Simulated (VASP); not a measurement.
## From an unnamed-code input to VASP: MgSe (strained zincblende)

Unnamed-code input

```yaml
crystal:
  lattice:
    - [0.0, 3.0627477308, 2.8430330402]
    - [3.0627477308, 0.0, 2.8430330402]
    - [3.0627477308, 3.0627477308, 0.0]
  atoms:
    - { symbol: Mg, position: [0.0, 0.0, 0.0] }
    - { symbol: Se, position: [0.25, 0.25, 0.25] }
kpoints:
  mp_grid: { grid: [8, 8, 8] }
  band_path:
    path:
      - [0.0, 0.0, 0.0]
      - [-0.5, -0.5, 0.0]
      - [-0.375, -0.375, 0.25]
      - [-0.375, 0.0, 0.375]
      - [0.0, 0.0, 0.5]
      - [-0.5, -0.25, 0.25]
    npoints: 1
hamiltonian:
  xc: pbe
scf:
  occupations: { method: fermi_dirac, width: 0.02 }
  n_extra_bands: 4
output:
  forces: true
  stress: true
  eigenvalues: true
```

Task: Translate this input to VASP.

Result: 

INCAR

```
GGA = PE
NSW = 0
LASPH = .TRUE.
ISIF = 2
NBANDS = 11
IBRION = -1
ENCUT = 520
NELM = 120
SIGMA = 0.02
EDIFF = 1E-7
LWAVE = .FALSE.
LREAL = .FALSE.
LCHARG = .FALSE.
PREC = Accurate
ISMEAR = -1
```

KPOINTS

```
KPOINTS created by Atomic Simulation Environment
0
Gamma
8 8 8
0 0 0
```

KPOINTS_OPT

```
special points
6
Reciprocal
0.0000000000 0.0000000000 0.0000000000 1
-0.5000000000 -0.5000000000 0.0000000000 1
-0.3750000000 -0.3750000000 0.2500000000 1
-0.3750000000 0.0000000000 0.3750000000 1
0.0000000000 0.0000000000 0.5000000000 1
-0.5000000000 -0.2500000000 0.2500000000 1
```

POSCAR

```
Mg Se
 1.0000000000000000
     0.0000000000000000    3.0627477308000000    2.8430330401999999
     3.0627477308000000    0.0000000000000000    2.8430330401999999
     3.0627477308000000    3.0627477308000000    0.0000000000000000
 Mg  Se
   1   1
Cartesian
  0.0000000000000000  0.0000000000000000  0.0000000000000000
  1.5313738654000004  1.5313738654000004  1.4215165201000000
```

VASP ran with the recommended PBE PAW datasets (8 valence electrons in the cell). Other inputs would serve too.

```csv
,unnamed code,VASP
gap between bands v and c,2.44 eV,2.44 eV
least direct gap,2.44 eV,2.44 eV
pressure,0.3 GPa,0.3 GPa
```

The two codes use different PAW datasets and cutoffs. VASP's cell holds 8 valence electrons and the unnamed code's 26. The unnamed code's stress includes a Pulay correction; VASP's doesn't.

Cost: the PBE single point behind this (2 atoms in its input) needed 23 s of wall time on one MPI rank of Intel Xeon Platinum 8488C. Launch command: `mpirun -np 1 vasp_std`. The host was shared, so the time is rough.
